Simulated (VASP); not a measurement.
# CsBr: relaxation of cell and atoms with r2SCAN

The system is CsBr.

```
Cs Br
1.0
     0.00000    3.69524    3.69524
     3.69524    0.00000    3.69524
     3.69524    3.69524    0.00000
Cs Br
1 1
Cartesian
  0.0000 0.0000 0.0000
  3.6952 3.6952 3.6952
```

The cell was built by a generator and needn't be a form met in nature.

```
Program                : VASP 6.6.1
Task                   : relaxation of cell and atoms
Functional             : r2SCAN
Potentials or basis    : VASP PAW PBE potentials, release 64 (Cs_sv, Br)
Cutoff                 : 600 eV
k mesh                 : 6 × 6 × 6
Occupations            : fermi-dirac, width 0.02 eV
Spin                   : no spin polarisation
Dipole correction      : no
Further INCAR settings : ALGO = Normal; EDIFF = 1e-06; IBRION = 2; EDIFFG = -0.005; NSW = 80; ISIF = 3
```

```json
{"Relaxed volume": "49.01 Å³/atom", "Relaxed cell": "a = 5.175 Å, b = 5.175 Å, c = 5.175 Å, α = 60.00°, β = 60.00°, γ = 60.00°", "Space group after relaxing (to 0.05 Å)": "Fm-3m (No. 225)", "Energy gained by relaxing": "1.4 meV/atom", "Ionic steps": "4", "Pressure after relaxing": "0.0 GPa", "Band gap on the k mesh": "4.89 eV, direct"}
```

Step by step:
```tsv
step	energy change (eV)	largest force (eV/Å)	pressure (GPa)	volume (Å³)
1	0.0000	0.0000	-0.31	100.92
2	-0.0021	0.0000	-0.16	99.48
3	-0.0028	0.0000	-0.02	98.18
4	-0.0028	0.0000	0.00	98.03
```

Final structure:
```
Cs Br
1.0
     0.00000    3.65963    3.65963
     3.65963    0.00000    3.65963
     3.65963    3.65963    0.00000
Cs Br
1 1
Direct
  0.00000 0.00000 0.00000
  0.50000 0.50000 0.50000
```

Levels at points of the mesh, in eV from the valence-band top:
| k point | band 6 | band 7 | band 8 | band 9 | band 10 | band 11 |
| --- | --- | --- | --- | --- | --- | --- |
| (0.00, 0.00, 0.00) | 0.00 | 0.00 | 0.00 | 4.89 | 7.01 | 7.01 |
| (0.50, 0.00, 0.00) | -0.68 | -0.34 | -0.34 | 7.17 | 7.33 | 8.78 |
| (0.50, 0.50, 0.00) | -0.12 | -0.03 | -0.03 | 5.49 | 7.41 | 8.90 |

It took 3 min on 1 thread of Intel(R) Xeon(R) 6975P-C (Granite Rapids), on a shared host, peak memory 0.31 GiB.

Caveat: the PAW data sets were made with another functional, which shifts forces and pressure a little; spin-orbit coupling is left out, which moves the levels of the heavy elements. r2SCAN opens gaps a little over a GGA but as a rule still falls short of measured ones.
